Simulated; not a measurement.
TiS:

```xyz
2
Lattice="3.6087 0.0000 0.0000 -1.8043 3.1252 0.0000 0.0000 0.0000 3.5219" Properties=species:S:1:pos:R:3 pbc="T T T"
Ti    0.0000    0.0000    0.0000
S     1.8043    1.0417    1.7609
```

The cell comes from a database or a generator and needn't be the stable form of this composition.

```yaml
Program: an electronic-structure code
Task: relaxation of cell and atoms
Functional: HF
Potentials_or_basis: built-in PAW
Cutoff: "420 eV (not typed: the program's choice for these potentials)"
k_mesh: 5 × 5 × 4
Occupations: fermi-dirac, width 0.05 eV
Spin: no spin polarisation
```

At the start: volume 19.86 Å³/atom.

Task: How do energy, volume and symmetry change on relaxing?

Result: It ends after 5 steps and the volume is 20.90 Å³/atom (+5.3 %); space group P-6m2 (No. 187, to 0.05 Å).

Step by step:
```
step  energy change (eV)  largest force (eV/Å)  volume (Å³)
   1              0.0000                0.0000        39.72
   2             -0.1327                0.0000        40.92
   3             -0.1356                0.0000        41.75
   4             -0.1355                0.0000        41.81
   5             -0.1386                0.0000        41.81
```

Final structure:
```yaml
crystal:
  lattice:
    - [3.78733, 0.00000, 0.00000]
    - [-1.89367, 3.27992, 0.00000]
    - [0.00000, 0.00000, 3.36563]
  atoms:
    - { symbol: Ti, position: [0.00000, 0.00000, 0.00000] }
    - { symbol: S, position: [0.66667, 0.33333, 0.50000] }
```

Caveat: the k mesh is coarse (spacing up to 0.45 Å⁻¹), so the values aren't converged, least of all with exact exchange; the plane-wave basis is chosen anew once the cell has moved, so the energies of steps on either side of that aren't comparable; the PAW data sets come from PBE, with cores solved anew for the run's functional, which leaves a small shift of forces and pressure.

A run of the HF cell relaxation behind this (2 atoms in its input) took 3.5 min of wall time on 2 threads of AMD EPYC 7571, with a peak memory of 0.9 GiB. Launch command: `dft run input.yaml --threads 2 --pin off --max-ram 5632MiB --backend cpu --events-out ev --progress --plain --runs-dir out`. The host was shared, so the time is rough. The program was a development build.
